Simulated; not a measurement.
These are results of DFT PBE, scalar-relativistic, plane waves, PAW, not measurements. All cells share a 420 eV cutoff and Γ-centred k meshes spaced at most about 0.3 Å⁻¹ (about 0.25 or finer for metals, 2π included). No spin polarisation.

All energies are static (0 K, no zero-point motion).

Compare these two cells of HfBiO6, each relaxed at this level.

A. Space group Amm2 (No. 38), orthorhombic, a = 7.202 Å, b = 3.578 Å, c = 6.807 Å. Hf has 9 O at 2.14–2.40 Å; Bi is surrounded by 3 O at 2.14–2.19 Å and 6 O at 2.56–2.57 Å; O on a site of symmetry mm2 has 3 Bi at 2.14–2.19 Å; O on a second site of symmetry mm2 is surrounded by 3 Hf at 2.14–2.19 Å, 2 O at 2.45 Å and 8 O at 2.60–2.68 Å; around O on a site of symmetry m lie 1 O at 1.44 Å, 2 Hf at 2.40 Å, 1 O at 2.45 Å, 1 Bi at 2.56 Å and 7 O at 2.68–2.84 Å; 1 more site not described.

B. Space group Pm (No. 6), monoclinic, a = 4.221 Å, b = 3.340 Å, c = 8.613 Å, β = 95.2°. Around Hf lie 8 O at 2.17–2.27 Å; around Bi lie 4 O at 2.31–2.34 Å and 4 O at 2.62 Å; O on its first site has 1 O at 1.34 Å and 2 Bi at 2.62 Å; around O on its second site lie 1 O at 1.50 Å, 2 Hf at 2.17 Å and 2 O at 2.70–2.72 Å; O on its third site has 1 O at 1.34 Å and 2 Bi at 2.62 Å; 3 more sites not described.

Question: Which form is favoured at zero pressure, and by what margin per atom?

Answer: A is lower, by 26 meV/atom. A has space group Amm2 (No. 38), 11.0 Å³/atom and no gap on its mesh; B has space group Pm (No. 6), 15.1 Å³/atom and no gap. Counting O atoms around Bi and Hf (those within 1.25 times the shortest such distance or 1.15 times the sum of covalent radii, 1.27 where that leaves under three; a plus sign parts nearer from farther groups), A has Hf 9, Bi 3+6 and B has Hf 8, Bi 4+4. A and B both hold O–O pairs. Both come from invented guesses.

For metals, differences of a few meV/atom aren't resolved. No dispersion correction is applied, so the spacing and binding between layers, chains or molecules are poorly described (Pm), and this can change margins and order among such cells. These runs have no spin–orbit coupling, which can matter for Bi and Hf. In Amm2, Pm an odd number of electrons in the primitive cell allows no gap without spin; a larger cell or a magnetic state could open one. A magnetic state wasn't ruled out in cells without spin, among them Amm2, Pm. Cells relaxed within their symmetry can be saddle points.
